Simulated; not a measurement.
**CrN in the zincblende structure**

The computed numbers are results of PBEsol, scalar-relativistic (collinear spin) in a plane-wave PAW code at 420 eV, 12×12×12 k-mesh, Gaussian smearing of 0.05 eV. The datasets are the program's generated set soft_2.

```
Cr N
1.0
     0.00000    2.16730    2.16730
     2.16730    0.00000    2.16730
     2.16730    2.16730    0.00000
Cr N
1 1
Direct
  0.00000 0.00000 0.00000
  0.25000 0.25000 0.25000
```

This is a trial structure; measured cells of the compound in the Crystallography Open Database are in space group Fm-3m (rock salt).

Magnetic state: ferromagnetic, site spin moments Cr 1.48; N -0.08 μB.

The cell above was scaled in volume, its shape and atoms being fixed by the lattice's symmetry. Energies are counted from the cell above.

The cell is relaxed to zero pressure at this level.

```csv
V (Å³/atom),ΔE (meV/atom),P (GPa),largest moment (μB)
9.77,11.8,8.6,1.29
9.98,3.3,4.8,1.43
10.18,0.0,0.0,1.48
10.38,3.0,-4.7,1.51
10.59,11.5,-8.7,1.54
```

(1) Can a bulk modulus be trusted from these points?

Answer:

(1) No. The energies are smooth (scatter 0.09 meV/atom), but the fit's B0′ of -2.5 is out of the usual range: the curve is too flat or too lopsided over this range, or mesh noise enters, and a third-order form can't fix it.

The moment grows with the volume: wider spacing narrows the bands, and exchange then polarises them more fully.

The run wasn't fully tested for a lower electronic state. Site moments are of spin, integrated over atomic spheres. No antiparallel order was tried. The run is a metal.

Cost: 5 of the runs behind this (inputs of 2 atoms) took 4.7 to 9.9 s of wall time each (median 5 s), on 4 threads (processor not recorded). Launch command: `dft run input.yaml --threads 4 --pin off --max-ram 4096MiB --backend cpu --events-out ev --progress --plain --runs-dir out`. The program was a development build.
